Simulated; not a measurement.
All numbers below come from DFT PBE, scalar-relativistic, plane waves, PAW, and for the lanthanide a 4f-in-core norm-conserving potential. All cells share a 660 eV cutoff and Γ-centred k meshes spaced about 0.3 Å⁻¹ or finer (0.25 for metals, 2π included). No spin polarisation in the final relaxations.

These are static total energies at zero pressure. All come from trial cells, and lower structures may exist.

Task: Order these relaxed structures of NdZrS2 by energy, lowest first, with the energy over the lowest of them.
A.

```cif
data_structure
_symmetry_space_group_name_H-M 'R3m:H'
_symmetry_Int_Tables_number 160
_cell_length_a 3.7863
_cell_length_b 3.7863
_cell_length_c 20.1426
_cell_angle_alpha 90.000
_cell_angle_beta 90.000
_cell_angle_gamma 120.000
_cell_volume 250.08
loop_
_atom_site_label
_atom_site_type_symbol
_atom_site_symmetry_multiplicity
_atom_site_Wyckoff_symbol
_atom_site_fract_x
_atom_site_fract_y
_atom_site_fract_z
_atom_site_occupancy
Nd1 Nd 3 a 0.33333 0.66667 0.31784 1
Zr1 Zr 3 a 0.66667 0.33333 0.16096 1
S1 S 3 a 0.33333 0.66667 0.08237 1
S2 S 3 a 0.00000 0.00000 0.23083 1
```

B.

```cif
data_structure
_symmetry_space_group_name_H-M 'I4_1/amd:1'
_symmetry_Int_Tables_number 141
_cell_length_a 5.5146
_cell_length_b 5.5146
_cell_length_c 10.9373
_cell_angle_alpha 90.000
_cell_angle_beta 90.000
_cell_angle_gamma 90.000
_cell_volume 332.61
loop_
_atom_site_label
_atom_site_type_symbol
_atom_site_symmetry_multiplicity
_atom_site_Wyckoff_symbol
_atom_site_fract_x
_atom_site_fract_y
_atom_site_fract_z
_atom_site_occupancy
Nd1 Nd 4 b 0.50000 0.50000 0.00000 1
Zr1 Zr 4 a 0.00000 0.00000 0.00000 1
S1 S 8 e 0.50000 0.50000 0.25976 1
```

C.

```cif
data_structure
_symmetry_space_group_name_H-M 'P4/mmm'
_symmetry_Int_Tables_number 123
_cell_length_a 3.8974
_cell_length_b 3.8974
_cell_length_c 5.5009
_cell_angle_alpha 90.000
_cell_angle_beta 90.000
_cell_angle_gamma 90.000
_cell_volume 83.56
loop_
_atom_site_label
_atom_site_type_symbol
_atom_site_symmetry_multiplicity
_atom_site_Wyckoff_symbol
_atom_site_fract_x
_atom_site_fract_y
_atom_site_fract_z
_atom_site_occupancy
Nd1 Nd 1 d 0.50000 0.50000 0.50000 1
Zr1 Zr 1 a 0.00000 0.00000 0.00000 1
S1 S 1 b 0.00000 0.00000 0.50000 1
S2 S 1 c 0.50000 0.50000 0.00000 1
```

D.

```cif
data_structure
_symmetry_space_group_name_H-M 'P-6m2'
_symmetry_Int_Tables_number 187
_cell_length_a 3.6262
_cell_length_b 3.6262
_cell_length_c 7.3092
_cell_angle_alpha 90.000
_cell_angle_beta 90.000
_cell_angle_gamma 120.000
_cell_volume 83.24
loop_
_atom_site_label
_atom_site_type_symbol
_atom_site_symmetry_multiplicity
_atom_site_Wyckoff_symbol
_atom_site_fract_x
_atom_site_fract_y
_atom_site_fract_z
_atom_site_occupancy
Nd1 Nd 1 f 0.66667 0.33333 0.50000 1
Zr1 Zr 1 e 0.66667 0.33333 0.00000 1
S1 S 2 h 0.33333 0.66667 0.22299 1
```

Result: D (0 meV/atom), A (26 meV/atom), B (66 meV/atom), C (102 meV/atom). Forms: D Nd and Zr ordered on tungsten carbide sites, P-6m2; A R3m; B Nd and Zr ordered on rock salt sites, I4_1/amd; C Nd and Zr ordered on rock salt sites, P4/mmm. Counting S atoms around Nd and Zr (those within 1.25 times the shortest such distance or 1.15 times the sum of covalent radii, 1.27 where that leaves under three): D has Nd 6, Zr 6; A has Nd 6, Zr 6; B has Nd 6, Zr 6; C has Nd 6, Zr 6.

In P-6m2, R3m, P4/mmm an odd number of valence electrons (the lanthanide is held trivalent, its 4f shell in the core) allows no gap without spin; another valence of the lanthanide, a larger cell or a magnetic state could open one. With atoms moved at random, P-6m2 came back. Without a clear test, and held by symmetry: R3m, I4_1/amd and P4/mmm. Some types were kept out of the candidates beforehand, so the set may lack a known form.

The lanthanide is trivalent by construction, without f bands, f moments or other valences.

Time and hardware: 8 of the runs behind this (PBE cell relaxation; inputs of 4 to 8 atoms) took 49 s to 6.6 min of wall time each (median 1.8 min), on one thread of Arm Neoverse V1. Launch command: `dft run input.yaml --threads 1 --pin off --max-ram 2816MiB --backend cpu --events-out ev --progress --plain --runs-dir out`. The hosts were shared with other jobs. The program was a development build.
